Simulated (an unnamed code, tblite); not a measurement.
# ZnSnP2 with GFN2-xTB from a Python script

These are simulated results from tblite 0.8.0, not measurements. The cell was built from a prototype and was relaxed with r2SCAN in plane waves (unnamed code). It may be hypothetical. All runs are without spin polarisation.

It is tetragonal, P-4m2 (No. 115); conventional cell a = 4.051 Å, c = 11.210 Å, 23.00 Å³ an atom. Around Zn lie 4 P at 2.33–2.45 Å; around P lie 4 Zn at 2.33 Å; around P lie 2 Zn at 2.45 Å and 2 Sn at 2.49 Å; around Sn lie 4 P at 2.49–2.59 Å; around P lie 4 Sn at 2.59 Å.

tblite solves periodic systems at the zone centre alone, so the script builds a cluster of 2×2×1 conventional cells (32 atoms), which folds in a coarse mesh of k points.

The script, run.py:

```python
import json
from ase import Atoms
from ase.build import make_supercell
from ase.units import Bohr, GPa, Hartree
from tblite.interface import Calculator

atoms = Atoms(['Zn', 'P', 'Zn', 'P', 'Sn', 'P', 'Sn', 'P'],
              cell=[[4.05141569, 0.0, 0.0], [0.0, 4.05141569, 0.0], [0.0, 0.0, 11.20970929]],
              scaled_positions=[[0.5, 0.0, 0.897708116], [0.5, 0.5, 0.0], [0.0, 0.5, 0.102291884], [0.0, 0.0, 0.225500569], [0.5, 0.0, 0.355340989], [0.5, 0.5, 0.5], [0.0, 0.5, 0.644659011], [0.0, 0.0, 0.774499431]],
              pbc=True)
cluster = make_supercell(atoms, [[2, 0, 0], [0, 2, 0], [0, 0, 1]])
calc = Calculator('GFN2-xTB', cluster.numbers, cluster.positions / Bohr, lattice=cluster.cell[:] / Bohr, periodic=cluster.pbc)
calc.set('temperature', 0.02 / Hartree)
calc.set('max-iter', 150)
res = calc.singlepoint()
levels = res.get('orbital-energies') * Hartree
nv = round(res.get('orbital-occupations').sum() / 2)
cells = len(cluster) // len(atoms)
out = {'energy_per_cell': res.get('energy') * Hartree / cells, 'homo': levels[nv - 1], 'lumo': levels[nv],
       'stress': (-res.get('virial') * Hartree / cluster.get_volume() / GPa).tolist(), 'charges': res.get('charges')[:len(atoms)].tolist(), 'electrons': 2 * nv / cells}
json.dump(out, open('results.json', 'w'))
for key, value in out.items():
    print(key, value)
```

Command: `python run.py`.

Output:

```
------------------------------------------------------------
  cycle        total energy    energy error   density error
------------------------------------------------------------
      1     -56.58763248580  -5.6782699E+01   4.1204436E-01
      2      18.75290962285   7.5340542E+01   1.0501107E+00
      3     -56.91197108767  -7.5664881E+01   5.8075462E-01
      4     -54.04602551371   2.8659456E+00   7.9013629E-01
      5     -49.43938566639   4.6066398E+00   9.5186376E-01
      6     -49.10216026241   3.3722540E-01   9.7012942E-01
      7     -51.50684721761  -2.4046870E+00   9.1488564E-01
      8     -57.34078572068  -5.8339385E+00   4.6814849E-01
      9     -59.72302315814  -2.3822374E+00   3.8539016E-01
     10     -59.23591171363   4.8711144E-01   3.8032534E-01
     11     -59.08491845827   1.5099326E-01   3.5856770E-01
     12     -60.30399420419  -1.2190757E+00   2.9109453E-01
     13     -60.74332725827  -4.3933305E-01   2.4923257E-01
     14     -60.92784116481  -1.8451391E-01   2.2525886E-01
     15     -61.27467631391  -3.4683515E-01   1.9244365E-01
     16     -61.85228287048  -5.7760656E-01   1.4041422E-01
     17     -61.89503054879  -4.2747678E-02   1.3708371E-01
     18     -61.90483988063  -9.8093318E-03   1.3612337E-01
     19     -62.02717615776  -1.2233628E-01   1.2189665E-01
     20     -62.35301808090  -3.2584192E-01   6.1866518E-02
     21     -62.34177535501   1.1242726E-02   4.8525699E-02
     22     -62.32274722871   1.9028126E-02   4.7267083E-02
     23     -62.32041031897   2.3369097E-03   4.7082301E-02
     24     -62.32985933431  -9.4490153E-03   4.5601583E-02
     25     -62.40201894382  -7.2159610E-02   4.7863041E-02
     26     -62.40377157138  -1.7526276E-03   4.5003085E-02
     27     -62.40380723917  -3.5667789E-05   4.4528020E-02
     28     -62.40234915786   1.4580813E-03   4.5952316E-02
     29     -62.40367905642  -1.3298986E-03   4.2489600E-02
     30     -62.40649390496  -2.8148485E-03   3.5941199E-02
     31     -62.40774387817  -1.2499732E-03   3.0821950E-02
     32     -62.40401050612   3.7333721E-03   3.8796747E-02
     33     -62.40332099895   6.8950717E-04   3.9178099E-02
     34     -62.40781191622  -4.4909173E-03   2.8364603E-02
     35     -62.41003362046  -2.2217042E-03   1.7649712E-02
     36     -62.41096053268  -9.2691222E-04   1.3390356E-02
     37     -62.41066443599   2.9609670E-04   8.5977578E-03
     38     -62.41051097481   1.5346118E-04   8.5536827E-03
     39     -62.41059404934  -8.3074530E-05   8.8109354E-03
     40     -62.40747697127   3.1170781E-03   1.0732575E-02
     41     -62.40856115813  -1.0841869E-03   9.3535523E-03
     42     -62.40803714653   5.2401160E-04   9.4128732E-03
     43     -62.40946144577  -1.4242992E-03   7.4658724E-03
     44     -62.41017252142  -7.1107565E-04   6.9003680E-03
     45     -62.41009207204   8.0449380E-05   6.7800859E-03
     46     -62.40965833190   4.3374014E-04   7.5891336E-03
     47     -62.40951638190   1.4195000E-04   7.6215120E-03
     48     -62.40950606289   1.0319004E-05   7.6247784E-03
     49     -62.40956879783  -6.2734941E-05   7.3790570E-03
     50     -62.41074635620  -1.1775584E-03   6.0877397E-03
     51     -62.41059457144   1.5178476E-04   5.8701290E-03
     52     -62.41039141459   2.0315685E-04   6.1294556E-03
     53     -62.41008278667   3.0862792E-04   6.5225502E-03
     54     -62.41016092857  -7.8141904E-05   6.4007743E-03
     55     -62.41009492606   6.6002513E-05   6.5407792E-03
     56     -62.41006619687   2.8729188E-05   6.5845714E-03
     57     -62.40952689314   5.3930373E-04   7.5906860E-03
     58     -62.40970940301  -1.8250986E-04   7.3572379E-03
     59     -62.40895893009   7.5047292E-04   9.2820712E-03
     60     -62.40962209382  -6.6316373E-04   8.1405025E-03
     61     -62.41066990583  -1.0478120E-03   6.0132567E-03
     62     -62.41081972328  -1.4981745E-04   5.8448927E-03
     63     -62.41074734711   7.2376170E-05   5.9584469E-03
     64     -62.41132727216  -5.7992505E-04   4.8488157E-03
     65     -62.41138281468  -5.5542523E-05   6.0088379E-03
     66     -62.41197782933  -5.9501464E-04   4.9511577E-03
     67     -62.41241156912  -4.3373980E-04   2.8361353E-03
     68     -62.41242443728  -1.2868162E-05   2.5446936E-03
     69     -62.41235999608   6.4441209E-05   3.7339512E-03
     70     -62.41252581899  -1.6582292E-04   1.8270351E-03
     71     -62.41255425139  -2.8432397E-05   1.4674179E-03
     72     -62.41257079973  -1.6548339E-05   8.5854324E-04
     73     -62.41256296168   7.8380467E-06   8.3744746E-04
     74     -62.41254941276   1.3548924E-05   9.8859144E-04
     75     -62.41254175208   7.6606760E-06   1.3171553E-03
     76     -62.41254342613  -1.6740455E-06   1.2768826E-03
     77     -62.41253982287   3.6032628E-06   1.3894510E-03
     78     -62.41253901378   8.0908337E-07   1.0610557E-03
     79     -62.41254019791  -1.1841267E-06   1.0286478E-03
     80     -62.41254614826  -5.9503467E-06   1.0601212E-03
     81     -62.41254513510   1.0131562E-06   1.0806651E-03
     82     -62.41256734513  -2.2210033E-05   6.9426454E-04
     83     -62.41255695133   1.0393801E-05   1.0657619E-03
     84     -62.41254371144   1.3239888E-05   1.3723747E-03
     85     -62.41253647942   7.2320207E-06   1.4847884E-03
     86     -62.41253747778  -9.9836041E-07   1.4494600E-03
     87     -62.41253720365   2.7413559E-07   1.3544737E-03
     88     -62.41253753195  -3.2830631E-07   1.2736627E-03
     89     -62.41257110298  -3.3571022E-05   3.6802150E-04
     90     -62.41257105413   4.8844896E-08   4.8239513E-04
     91     -62.41257094470   1.0943170E-07   4.9136032E-04
     92     -62.41257220872  -1.2640243E-06   4.2852590E-04
     93     -62.41257353623  -1.3275034E-06   3.8833340E-04
     94     -62.41257413032  -5.9409530E-07   2.5624010E-04
     95     -62.41257355056   5.7976495E-07   2.4067525E-04
     96     -62.41257383902  -2.8846129E-07   1.8691507E-04
     97     -62.41257435147  -5.1245138E-07   1.8876550E-04
     98     -62.41257437809  -2.6622189E-08   1.6200604E-04
     99     -62.41257440212  -2.4028012E-08   1.4275066E-04
    100     -62.41257439008   1.2042946E-08   1.4850035E-04
    101     -62.41257427959   1.1048921E-07   1.8237623E-04
    102     -62.41257444909  -1.6949734E-07   8.6425488E-05
    103     -62.41257445289  -3.8020929E-09   8.8871817E-05
    104     -62.41257429216   1.6072594E-07   1.2818685E-04
    105     -62.41257425547   3.6693486E-08   1.3717268E-04
    106     -62.41257441319  -1.5772642E-07   9.3987791E-05
    107     -62.41257439919   1.4008457E-08   9.5369036E-05
    108     -62.41257445545  -5.6260426E-08   7.9369641E-05
    109     -62.41257445284   2.6069173E-09   8.0055771E-05
    110     -62.41257447858  -2.5737428E-08   7.5865168E-05
    111     -62.41257438220   9.6379388E-08   9.5257632E-05
    112     -62.41257445556  -7.3363822E-08   6.4838055E-05
    113     -62.41257449616  -4.0602494E-08   4.1336129E-05
    114     -62.41257451548  -1.9314918E-08   2.6937415E-05
    115     -62.41257450613   9.3522061E-09   3.1057420E-05
    116     -62.41257450315   2.9779130E-09   3.3137359E-05
    117     -62.41257451548  -1.2333913E-08   2.4146665E-05
    118     -62.41257451533   1.4951240E-10   2.3130761E-05
    119     -62.41257452107  -5.7406879E-09   2.4160095E-05
    120     -62.41257452244  -1.3618191E-09   2.1464434E-05
    121     -62.41257452271  -2.7367264E-10   2.2085238E-05
    122     -62.41257452409  -1.3837393E-09   1.2702463E-05
------------------------------------------------------------

energy_per_cell -424.5831645374221
homo -9.11111777014397
lumo -9.111117284783523
stress [[6.884267534959133, -2.3050336097018015e-07, -6.025482457113875e-07], [-2.3050336096310705e-07, 6.884363607832807, 6.250785289779203e-08], [-6.025482457274611e-07, 6.250785286082316e-08, 3.492440031208047]]
charges [0.11230364382744695, -0.35067530897100724, 0.11229976371930073, -0.10645341194235387, 0.14342950236114835, 0.05207300301697865, 0.14346449224516927, -0.1064654857246436]
electrons 32.0
```

The cycle table is in hartree for the whole cluster, and the lines after it are in eV (the energy for one cell). The printed stress is in GPa and positive in compression, and the pressure is its mean diagonal.

GFN2-xTB gives no gap at the points read. On the same cell, plane-wave PBE (unnamed code, 6×6×2 k points and the special points) gives a level spacing of 0.04 eV, too small to call a gap and r2SCAN a gap of 0.28 eV; on shared hosts these took about 26 and 45 core-seconds on the 8-atom cell. Spin-orbit coupling, left out in all these runs, can cut or reorder the gap by tenths of an eV, up to about 1 eV with Pb or Bi.

The pressure on this cell is 5.8 GPa (positive in compression).

xTB was fitted mostly to molecules, and a small cluster samples few k points, so gaps, pressures and kinks along a curve can be far from a solid's.

The runs are scalar-relativistic, without spin-orbit coupling.
